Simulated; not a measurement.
Method: DFT PBE, scalar-relativistic, plane waves, PAW. All cells share a 420 eV cutoff and Γ-centred k meshes spaced at most about 0.3 Å⁻¹ (about 0.25 or finer for metals, 2π included). No spin polarisation.

Each guess is relaxed in cell and atoms at zero pressure, on a coarse mesh first where it starts far from rest and then on a converged one. The steps can't lower the symmetry of the start, but it can rise. Energies are static (0 K, no zero-point motion).

Two unrelaxed guesses for MgCd3Te2:

A.

```xyz
6
Lattice="3.1418 1.8139 4.3079 -3.1418 1.8139 4.3079 0.0000 -3.6278 4.3079" Properties=species:S:1:pos:R:3 pbc="T T T"
Mg    0.0000    0.0000    0.0000
Cd   -1.5709    0.9070    2.1540
Cd    1.5709    0.9070    2.1540
Cd    0.0000   -1.8139    2.1540
Te    0.0000    0.0000    8.1918
Te    0.0000    0.0000    4.7321
```

B.

```xyz
6
Lattice="3.3060 1.9087 5.0955 -3.3060 1.9087 5.0955 0.0000 -3.8175 5.0955" Properties=species:S:1:pos:R:3 pbc="T T T"
Mg    0.0000    0.0000    0.0000
Cd    0.0000    0.0000    9.7996
Cd    0.0000    0.0000    5.4870
Cd    0.0000    0.0000    7.6433
Te    0.0000    0.0000   11.7612
Te    0.0000    0.0000    3.5254
```

Question: Which guess leads to the lower structure, and by how much?

Answer: A ends lower, by 62 meV/atom. A: R-3m at 24.6 Å³/atom → R-3m at 28.3 Å³/atom; B: R-3m at 32.2 Å³/atom → R-3m at 27.3 Å³/atom. Counting Te atoms around Cd and Mg (those within 1.25 times the shortest such distance or 1.15 times the sum of covalent radii, 1.27 where that leaves under three; the shortest distance is added where it exceeds 1.18 times the sum of covalent radii; a slash parts the counts of unlike sites), the end of A has Mg 6 from 3.3 Å, Cd 4 from 3.5 Å and the end of B has Mg 2, Cd 1/6. End of A. Conventional cell: a = 5.436 Å, c = 19.932 Å. Around Mg lie 6 Te at 3.33 Å and 6 Cd at 3.67 Å; Cd has 4 Cd at 2.72 Å, 4 Te at 3.50 Å and 2 Mg at 3.67 Å; Te is surrounded by 3 Mg at 3.33 Å, 6 Cd at 3.50 Å and 3 Te at 3.85 Å. End of B. Conventional cell: a = 5.499 Å, c = 18.740 Å. Mg has 2 Te at 3.08 Å and 6 Cd at 3.18 Å; Cd on a site of symmetry 3m has 1 Te at 3.12 Å, 4 Cd at 3.17–3.18 Å and 3 Mg at 3.18 Å; around Te lie 1 Mg at 3.08 Å, 4 Cd at 3.12–3.18 Å and 3 Te at 3.18 Å; 1 more site not described.

Ends held by symmetry can be saddle points. Spin–orbit coupling, which can matter for Te, is left out.
